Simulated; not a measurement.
**Ru, bcc: geometry optimisation**

Level of theory: DFT, PBEsol, plane waves (420 eV) with PAW, scalar-relativistic. (PAW data from PBE, frozen cores regenerated.)

k-point mesh 15×15×15, Fermi-Dirac smearing 0.1 eV, no spin polarisation. Cell and atoms relax.

Starting structure:

```yaml
crystal:
  lattice:
    - [-1.5020265709, 1.5020265709, 1.5020265709]
    - [1.5020265709, -1.5020265709, 1.5020265709]
    - [1.5020265709, 1.5020265709, -1.5020265709]
  atoms:
    - { symbol: Ru, position: [0.0, 0.0, 0.0] }
hamiltonian:
  xc: pbesol
  pseudopotentials:
    kind: paw
    paw:
      Ru: "pseudopotentials/Ru.paw"
basis:
  ecutwfc: 420
  fft_grid_basis: typed
kpoints:
  mp_grid: { grid: [15, 15, 15], shift: [0, 0, 0] }
magnetization:
  spin_polarized: false
scf:
  occupations: { method: fermi_dirac, width: 0.1 }
relax:
  max_steps: 60
  f_tol: 0.01
  cell: {}
output:
  write_density: true
  write_potential: true
  elf: true
  volumetric_format: npy
```

Task: What cell does the relaxation end in?

Result: Im-3m with a = 3.020 Å; 13.77 Å³ per atom against 13.55 at the start (1.6 %).

Task: How much energy does the relaxation gain?

Result: 3.2 meV per atom.

Path of the relaxation (the plane waves are chosen anew near the end, which can shift the energy a little):

| step | E − E(final) (meV/atom) | V (Å³/atom) | P (GPa) | max force (eV/Å) |
| --- | --- | --- | --- | --- |
| 0 | 3.20 | 13.555 | 4.95 | 0.000 |
| 1 | 2.88 | 13.966 | -4.34 | 0.000 |
| 2 | 0.06 | 13.771 | -0.13 | 0.000 |
| 3 | 0.06 | 13.765 | 0.00 | 0.000 |
| 4 | 0.00 | 13.765 | -0.01 | 0.000 |

Run time: the PBEsol relaxation behind this took 3.1 s (wall time) on 2 threads of Intel Xeon 6975P-C (Granite Rapids). Launch command: `dft run input.yaml --threads 2 --pin off --max-ram 5120MiB --backend cpu --events-out ev --progress --plain --runs-dir out`. The host was shared, and the program was a development build.
